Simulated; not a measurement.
An input:

```yaml
crystal:
  lattice:
    - [2.9784967899, 0.0, 0.0]
    - [-1.4892483949, 2.5794538852, 0.0]
    - [0.0, 0.0, 11.28473793]
  atoms:
    - { symbol: As, position: [1.0, 0.0, 0.0] }
    - { symbol: As, position: [1.0, 0.0, 0.5] }
    - { symbol: As, position: [0.3333333333, 0.6666666667, 0.25] }
    - { symbol: As, position: [0.6666666667, 0.3333333333, 0.75] }
hamiltonian:
  xc: blyp
  pseudopotentials:
    kind: paw
    paw:
      As: "pseudopotentials/As.paw"
basis:
  ecutwfc: 420
  fft_grid_basis: typed
kpoints:
  mp_grid: { grid: [16, 16, 4], shift: [0, 0, 0] }
magnetization:
  spin_polarized: false
scf:
  occupations: { method: fermi_dirac, width: 0.1 }
```

Terminal output

```
Engine: dft, aarch64-unknown-linux-gnu
Pseudopotentials: kind: paw
Pseudopotential: As, paw, valence charge 15, recommended cutoff 420 eV (normal) 
Functional definition: BLYP
  parameter beta = 0.0042
  parameter a = 0.04918
  parameter b = 0.132
  parameter c = 0.2533
  parameter d = 0.349
  exchange = b88_x(beta = beta)
  correlation = lyp_c(a = a, b = b, c = c, d = d)
Crystal: 4 atoms, lattice volume = 86.699 Å³
Basis set: ecut = 420 eV, 1657 PW (Γ), exchange–correlation on 40×40×160 points (8 copies of the dense FFT grid, shifted against one another)
Bands: 35, of which v1, the nominal top of the filled ones, is band 30 counted from 1 (29 counted from 0)
Symmetry: 24 space group operations
Space group: P63/mmc (ITA 194), of the structure as read, at distance tolerance 4.4e-5 Å
k-points: 90 of 1024
Non-local potential: As, projectors of the file, l = 0: 2, l = 1: 2, l = 2: 3, l = 3: 1
PAW form: soft (Blöchl's): semilocal exchange-correlation on the pseudo side does not see the compensation charge
PAW frozen core: As, regenerated for the run's functional, and the local potential with it (the file was generated under x = pbe(κ = 0.804, μ = 0.2195149727645171), c = pbe(β = 0.06672455060314922))
PAW one-centre angular grid: As, 590 points (default); XC on 64 Gauss nodes
Initial density: superposition of atomic densities (neutral atoms: chi_scale 0, normalization atom), corrected by the library's trained network
Initial wavefunctions: pseudopotential atomic-orbital guess
Functional: x = b88, c = lyp
SCF iter   1: F=—  HF=-19464.161996 eV  |F-HF|=—  |Δ(HF+E_count)|=         —  Δρ=8.62e-3  dr2=6.57e-2  ethr=1.77e-3  ⟨swp⟩=5.8  Hψ=11173  notcnv=0
SCF iter   2: F=—  HF=-19464.145924 eV  |F-HF|=—  |Δ(HF+E_count)|=   1.61e-2  Δρ=5.50e-3  dr2=2.89e-2  ethr=1.09e-4  ⟨swp⟩=1.0  Hψ=3870  notcnv=0
SCF iter   3: F=—  HF=-19464.136961 eV  |F-HF|=—  |Δ(HF+E_count)|=   8.96e-3  Δρ=1.22e-3  dr2=1.13e-3  ethr=4.81e-5  ⟨swp⟩=3.0  Hψ=5841  notcnv=0
SCF iter   4: F=—  HF=-19464.135911 eV  |F-HF|=—  |Δ(HF+E_count)|=   1.05e-3  Δρ=7.77e-4  dr2=2.91e-4  ethr=1.88e-6  ⟨swp⟩=2.0  Hψ=5816  notcnv=0
SCF iter   5: F=—  HF=-19464.135929 eV  |F-HF|=—  |Δ(HF+E_count)|=   1.76e-5  Δρ=1.33e-4  dr2=1.21e-5  ethr=4.84e-7  ⟨swp⟩=2.0  Hψ=5822  notcnv=0
SCF iter   6: F=—  HF=-19464.135931 eV  |F-HF|=—  |Δ(HF+E_count)|=   2.57e-6  Δρ=4.65e-5  dr2=2.33e-6  ethr=2.02e-8  ⟨swp⟩=2.0  Hψ=5816  notcnv=0
SCF iter   7: F=—  HF=-19464.135933 eV  |F-HF|=—  |Δ(HF+E_count)|=   1.97e-6  Δρ=2.12e-5  dr2=8.55e-7  ethr=3.89e-9  ⟨swp⟩=2.0  Hψ=5836  notcnv=0
SCF iter   8: F=-19464.135933 eV  HF=-19464.135933 eV  |F-HF|=2.86e-8  |Δ(HF+E_count)|=   3.15e-7  Δρ=5.08e-6  dr2=1.93e-8  ethr=1.67e-10  ⟨swp⟩=1.1  Hψ=9342  notcnv=0
SCF 1 converged in 8 iterations: F = -19464.135933 eV  dr2 = 1.93e-8
SCF converged after 8 iterations
Free energy (F): -19464.135933 eV
Harris-Foulkes:  -19464.135933 eV  (|F-HF|=2.86e-8)
Internal energy: -19464.045584 eV  (E = F + TS)
E sigma→0 (E₀):  -19464.090758 eV
Entropy (-TS):   -0.090349 eV (-22.587 meV/atom)
Fermi energy:    10.767434 eV
--- Per-component energies (eV) ---
  E_band       = -916.354745
  E_kinetic    = 406.735864
  E_local      = -6328.271879  (includes V_loc(G=0)·N_el)
  E_nonlocal   = -2694.886651
  E_hartree    = 3533.585753
  E_xc         = -309.570208
  E_vxc        = -305.702589  (∫ρ·V_xc dr)
  E_paw        = -7384.244496  (= ΣΔE_a)
  E_vpaw       = 938.597049  (= ΣTr[D̂ρ^β])
  E_aug_tail   = 0.000030  (compensation charges beyond the density's cutoff)
  E_ewald      = -6688.176476
  E_core_change = 0.782478  (= ΣΔE_core)
  E_smearing   = -0.090349  (= −TS)
  E_closure    = 0.000000  (closes the sum)
  Σ components = -19464.135933   (vs F -19464.135933, Δ=0.00e0)
```

Time and hardware: the run behind this (4 atoms in its input) needed 6.4 s on 2 threads of Arm Neoverse V1. The host was shared, and the program was a development build.
